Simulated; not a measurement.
Level of theory: DFT PBE, scalar-relativistic, plane waves, PAW. All cells share a 420 eV cutoff and Γ-centred k meshes spaced at most about 0.3 Å⁻¹ (about 0.25 or finer for metals, 2π included). No spin polarisation.

Temperature and zero-point effects are left out.

Compare these two cells of Zn2O, each relaxed at this level.

A.

```
Zn O
1.0
     3.16918    0.00000    0.00000
    -1.58459    2.74459    0.00000
     0.00000    0.00000    9.57048
Zn O
4 2
Cartesian
  0.0000 1.8297 2.6154
  1.5846 0.9149 5.4349
  0.0000 0.0000 9.4500
  0.0000 1.8297 7.5715
  0.0000 0.0000 1.8364
  0.0000 1.8297 4.5692
```

B.

```
Zn O
1.0
     1.54565    0.89238    4.89399
    -1.54565    0.89238    4.89399
     0.00000   -1.78476    4.89399
Zn O
2 1
Direct
  0.58045 0.58045 0.58045
  0.41955 0.41955 0.41955
  0.00000 0.00000 0.00000
```

Question: Which form is favoured at zero pressure, and by what margin per atom?

Answer: A is lower, by 125 meV/atom. A has space group P3m1 (No. 156), 13.9 Å³/atom and no gap on its mesh; B has space group R-3m (No. 166), 13.5 Å³/atom and no gap. Counting O atoms around Zn (those within 1.25 times the shortest such distance or 1.15 times the sum of covalent radii, 1.27 where that leaves under three; the shortest distance is added where it exceeds 1.18 times the sum of covalent radii; a slash parts the counts of unlike sites), A has Zn 1/1 from 3.0 Å/3/4 and B has Zn 3. In A, Zn on its first site has 4 O at 1.95–1.99 Å and 12 Zn at 3.17–3.36 Å; Zn on its second site has 3 O at 2.02 Å, 3 Zn at 2.81 Å and 6 Zn at 3.17 Å; O on its first site is surrounded by 4 Zn at 1.96–1.99 Å; 3 more sites not described. In B, Zn is surrounded by 3 O at 2.19 Å and 1 Zn at 2.36 Å; O has 6 Zn at 2.19 Å. Both come from invented guesses.

Cells relaxed within their symmetry can be saddle points.
